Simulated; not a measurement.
**WO₃ under strain: Field gradients at the nuclei**

The cell is a structure deposited in the COD, relaxed with PBE at fixed cell and then changed (z compressed by 2 %, ions relaxed).

```
W O
1.0
     5.28850    0.00000    0.00000
     0.00000    5.28850    0.00000
     0.00000    0.00000    7.70535
W O
4 12
Direct
  0.50000 0.00000 0.27763
  0.00000 0.50000 0.22237
  0.00000 0.50000 0.72237
  0.50000 0.00000 0.77763
  0.20813 0.79187 0.25000
  0.70813 0.70813 0.25000
  0.79187 0.20813 0.25000
  0.29187 0.29187 0.25000
  0.29187 0.70813 0.75000
  0.79187 0.79187 0.75000
  0.70813 0.29187 0.75000
  0.20813 0.20813 0.75000
  0.50000 0.00000 0.00705
  0.00000 0.50000 0.49295
  0.00000 0.50000 0.99295
  0.50000 0.00000 0.50705
```

Atom numbers follow the list; atoms alike are taken as one site, whose name carries the number of the first.

Level of theory: DFT, PBE, plane waves and PAW, scalar-relativistic, 420 eV cutoff, Γ-centred 5×5×3 k-points, Fermi–Dirac smearing 0.02 eV.

C_Q = eQV_zz/h, which is 24.18 MHz for Q = 1 b and V_zz = 10²¹ V/m²; η = (V_xx − V_yy)/V_zz. Directions are in the Cartesian axes of the cell vectors above, for the atom listed; none is given where the gradient is under 0.02 or η is above 0.95.

| site | first atom | first shell | V_zz (10²¹ V/m²) | η | direction of V_zz (x, y, z) |
| --- | --- | --- | --- | --- | --- |
| W | 1 | 6 O at 1.77–2.08 Å | 5.61 | 0.00 | 0.00 0.00 1.00 |
| O5 | 5 | 2 W at 1.91 Å, angle 161° | 4.29 | 0.45 | 0.70 0.70 -0.10 |
| O13 | 13 | 2 W at 1.77–2.08 Å, angle 180° | 1.73 | 0.00 | 0.00 0.00 1.00 |

An axis of threefold or higher order runs through W and O13, so V_zz lies along it and η is zero.

Without spin–orbit coupling the gradients at and beside W can be off by some per cent, at some sites by more.

Cost: the run behind this (16 atoms in its input) took 21 s (wall time) on 4 threads of Intel Xeon Platinum 8259CL (Skylake/Cascade Lake), with a peak memory of 0.85 GiB. The command was `dft run input.yaml --threads 4 --pin off --max-ram 8192MiB --backend cpu --events-out ev --progress --plain --runs-dir out`. The host was shared, so the time is rough. The program was a development build.
